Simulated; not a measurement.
This input for Ce2O2S-type Gd₂SO₂ was spoiled on purpose:

```yaml
crystal:
  lattice:
    - [3.878408804897, -2.886751271818e-11, 0.0]
    - [-1.939204402424, 3.358800551317, 0.0]
    - [0.0, 0.0, 6.7088700539]
  atoms:
    - { symbol: Gd, position: [0.3333333333333, 0.6666666666667, 0.2812090933], spin: 7.0 }
    - { symbol: Gd, position: [0.6666666666667, 0.3333333333333, 0.7187909067], spin: 7.0 }
    - { symbol: O, position: [0.3333333333333, 0.6666666666667, 0.6294513057] }
    - { symbol: O, position: [0.6666666666667, 0.3333333333333, 0.3705486943] }
    - { symbol: S, position: [0.0, 0.0, 0.0] }
basis:
  ecutwfc: 420
  ecutrho_ratio: 4
kpoints:
  mp_grid: { grid: [6, 6, 4] }
hamiltonian:
  xc: pbe
  hubbard: { sites: [{ species: Gd, l: f, u_eff: 6.0 }] }
scf:
  occupations: { method: gaussian, width: 0.05 }
  max_iter: 60
output:
  forces: true
  stress: true
magnetization:
  Spin_polarized: true
```

Launched as:
```sh
dft run input.yaml --threads 4 --pin off --max-ram 8192MiB --backend cpu --events-out ev --progress --plain --runs-dir out
```

What is wrong with it?

A misspelt key. Against the sound input: magnetization.spin_polarized: "spin_polarized" → "Spin_polarized" (the cap on iterations is only a precaution).

What the program printed:

```
Error: YAML parse error: error: line 27 column 3: unknown field `Spin_polarized`, expected one of spin_polarized, noncollinear, spin_orbit, initial_magnetization, per_species, retry_lost_moments, magnetic_field, spin_locking, spin_spiral
  --> <input>:27:3
   |
```

The input was refused before any iteration. Run time: 0.03 s on 4 threads of Arm Neoverse V2, on a shared host, peak memory 0.022 GiB. The run before the change (PBE+U (U_eff = 6 eV on Gd 4f), 420 eV, 6×6×4 mesh) gave:

```tsv
run	P (GPa)	gap on the mesh (eV)	cell moment (μB)	largest force component (eV/Å)
sound	0.0	2.70	14.00	0.001
```

The start was a prototype's sites filled with these elements; the Crystallography Open Database holds the compound in this structure.

Of that run: The run wasn't fully tested for a lower electronic state.
